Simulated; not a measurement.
Input and command of a plane-wave DFT calculation:

```yaml
crystal:
  lattice:
    - [0.0, 4.3332404015, 4.3332404015]
    - [4.3332404015, 0.0, 4.3332404015]
    - [4.3332404015, 4.3332404015, 0.0]
  atoms:
    - { symbol: Cs, position: [0.5, 0.5, 0.5] }
    - { symbol: Cs, position: [0.25, 0.25, 0.25] }
    - { symbol: Cs, position: [0.75, 0.75, 0.75] }
    - { symbol: H, position: [0.0, 0.0, 0.0] }
basis:
  ecutwfc: 420
kpoints:
  mp_grid: { grid: [10, 10, 10] }
hamiltonian:
  xc: pbe
scf:
  occupations: { method: gaussian, width: 0.1 }
output:
  forces: true
  stress: true
  eigenvalues: true
  write_density: true
  write_potential: true
  elf: true
  volumetric_format: npy
relax:
  adjacent_minimum: "off"
  f_tol: 0.01
  max_steps: 80
  cell: { stress_tol: 0.05 }
```

```bash
dft run input.yaml --threads 1 --pin off --max-ram 2560MiB --backend cpu --events-out ev --progress --plain --runs-dir out
```

Processor: Arm Neoverse V1, 1 thread, on a host shared with other jobs.

Task: How long does it run, and how much memory does it take?

Result: About 2.6 min on 1 thread of Arm Neoverse V1 (shared host), peak memory 0.61 GiB. It solves 18 bands at 47 k points (the mesh reduced by the symmetry that the task leaves, which can be less than the crystal's) with about 5985 plane waves (on the last cell), in 74 SCF iterations over 11 ionic steps.
